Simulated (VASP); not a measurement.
Wanted: the native input for a VASP 6.6.1 run.

- Task: electric field gradients
- Functional: PBE
- Potentials or basis: VASP PAW PBE potentials, release 64 (Pd, S)
- Cutoff: 520 eV
- k mesh: 12 × 12 × 12
- Occupations: fermi-dirac, width 0.08 eV
- Spin: no spin polarisation
- Dipole correction: no
- Further INCAR settings: ALGO = Normal; EDIFF = 1e-08; NBANDS = 15

The structure of PdS lies in POSCAR:

```
PdS
1.0
    0.0000000000      2.5515591621      2.5515591621
    2.5515591621      0.0000000000      2.5515591621
    2.5515591621      2.5515591621      0.0000000000
Pd S
1 1
Direct
    0.0000000000      0.0000000000      0.0000000000
    0.5000000000      0.5000000000      0.5000000000
```

Measurements of this composition are mostly on another form, of space group No. 84.

The cell isn't the ideal one: volume scaled by 1.03, PAW files.

One way to write it, as run:

INCAR

```
ALGO = Normal
EDIFF = 1E-8
ENCUT = 520
GGA = PE
ISIF = 2
ISMEAR = -1
LASPH = T
LCHARG = F
LEFG = T
LREAL = F
LWAVE = F
NBANDS = 15
NELM = 100
PREC = Accurate
SIGMA = 0.08
```

KPOINTS

```
k-points
0
Gamma
  12 12 12
```

Potentials or basis: VASP PAW PBE potentials, release 64 (Pd, S).

Launch:

```sh
$ cat potpaw_PBE.64/Pd/POTCAR potpaw_PBE.64/S/POTCAR > POTCAR
$ mpirun -np 1 vasp_std > vasp.out
```

It gave:

```json
{"Pressure": "-3.5 GPa", "Band gap on the k mesh": "none (metal or under the smearing width)"}
```

Run time: 16 s on 1 thread of Intel(R) Xeon(R) 6975P-C (Granite Rapids) (shared host), peak memory 0.18 GiB.
